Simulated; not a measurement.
A relaxed cell of BeAu against its rivals

Atoms and cell were relaxed at zero pressure (15.9 % in volume from the start). The relaxed cell:

```
Be Au
1.0
     0.00000    2.42780    2.42780
     2.42780    0.00000    2.42780
     2.42780    2.42780    0.00000
Be Au
1 1
Direct
  0.50000 0.50000 0.50000
  0.00000 0.00000 0.00000
```

Space group Fm-3m (No. 225); conventional cell a = 4.856 Å, b = 4.856 Å, c = 4.856 Å, α = 90.00°, β = 90.00°, γ = 90.00°.

Computed with plane-wave PAW DFT: PBE, 420 eV cutoff, 12×12×12 Γ-centred mesh, fermi-dirac occupations of width 0.100 eV. Spin: none; no U, no spin-orbit coupling.

Task: What is its formation energy?

Result: 0.099 eV an atom at 0 K against the elements' lowest computed crystals and the free molecules of gases, with no empirical correction.

Task: Is it stable against splitting into other phases?

Result: Among the phases that we computed and relaxed alike, the lowest mixture with other formulas is 67 % BeAu$_{2}$ + 33 % Be$_{5}$Au (shares of atoms). The cell lies 221 meV an atom above it, so it would gain by splitting into them. A better structure of the same formula lies lower still, 244 meV an atom under this cell.

The start was: a known structure type with other elements put in, at an estimated volume. An invented cell need not be a known compound.

Caveats: differences under 20 meV an atom lie within the error of meshes and cutoff; no moments were allowed, so a magnetic state may lie lower; the relaxation keeps the start's symmetry, so a distorted cell may lie lower; no spin-orbit coupling, which can move compounds of heavy elements by tens of meV.

The run behind this (2 atoms in its input) took 8.6 s on 2 threads (processor not recorded). The command was `dft run input.yaml --threads 2 --pin off --max-ram 3584MiB --backend cpu --events-out ev --progress --plain --runs-dir out`. The program was a development build.
